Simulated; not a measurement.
All numbers below come from DFT PBE, scalar-relativistic, plane waves, PAW. Settings: cutoff 420 eV, Γ-centred meshes spaced at most about 0.3 Å⁻¹, and about 0.25 Å⁻¹ or finer for metals (2π included), Gaussian smearing. No spin polarisation.

These are static total energies at zero pressure.

Two relaxed structures of HfTe3W3:

A.

Space group P6_3/m (No. 176). a = 8.569 Å, b = 8.569 Å, c = 4.693 Å, α = 90.00°, β = 90.00°, γ = 120.00°
| atom | site | symmetry | x | y | z |
| --- | --- | --- | --- | --- | --- |
| Hf | 2d | -6.. | 0.6667 | 0.3333 | 0.2500 |
| Te | 6h | m.. | 0.1070 | 0.4283 | 0.2500 |
| W | 6h | m.. | 0.8578 | 0.0634 | 0.2500 |

B.

Space group P4mm (No. 99). a = 4.789 Å, b = 4.789 Å, c = 7.981 Å, α = 90.00°, β = 90.00°, γ = 90.00°
| atom | site | symmetry | x | y | z |
| --- | --- | --- | --- | --- | --- |
| Hf | 1b | 4mm | 0.5000 | 0.5000 | 0.0171 |
| Te | 1b | 4mm | 0.5000 | 0.5000 | 0.6334 |
| Te | 2c | 2mm. | 0.5000 | 0.0000 | 0.2123 |
| W | 1a | 4mm | 0.0000 | 0.0000 | 0.9903 |
| W | 2c | 2mm. | 0.5000 | 0.0000 | 0.8337 |

**Question.** Which is lower in energy, and by how much?

**Answer.** A is lower, by 121 meV/atom. A has space group P6_3/m (No. 176), 21.3 Å³/atom and no gap on its mesh; B has space group P4mm (No. 99), 26.1 Å³/atom and no gap. Counting Te atoms around Hf and W (those within 1.25 times the shortest such distance or 1.15 times the sum of covalent radii; a plus sign parts nearer from farther groups; a slash parts the counts of unlike sites), A has Hf 6+3, W 4 and B has Hf 5, W 3/4. Even the lower one lies +0.21 eV/atom against the reference forms of the elements (uncorrected), so neither is stable at this level. In A, around Hf lie 6 Te at 3.08 Å, 3 W at 3.44 Å and 3 Te at 3.44 Å; Te has 4 W at 2.77–2.97 Å, 2 Hf at 3.08 Å, 1 Hf at 3.44 Å and 4 Te at 3.45–3.55 Å; W is surrounded by 6 W at 2.71–2.82 Å, 4 Te at 2.77–2.97 Å and 1 Hf at 3.44 Å. In B, around Hf lie 4 W at 2.81 Å, 4 Te at 2.86 Å, 1 Te at 3.06 Å and 4 W at 3.39 Å; Te on a site of symmetry 4mm is surrounded by 4 W at 2.88 Å and 1 Hf at 3.06 Å; W on a site of symmetry 4mm has 4 W at 2.70 Å, 4 Te at 2.98 Å and 4 Hf at 3.39 Å; 2 more sites not described. Both come from invented guesses.

Weakly bound directions are ill-defined at this level, which has no dispersion term (P4mm), and this can change margins and order among such cells. Spin–orbit coupling, which can matter for Hf, Te and W, is left out. Cells relaxed within their symmetry can be saddle points.
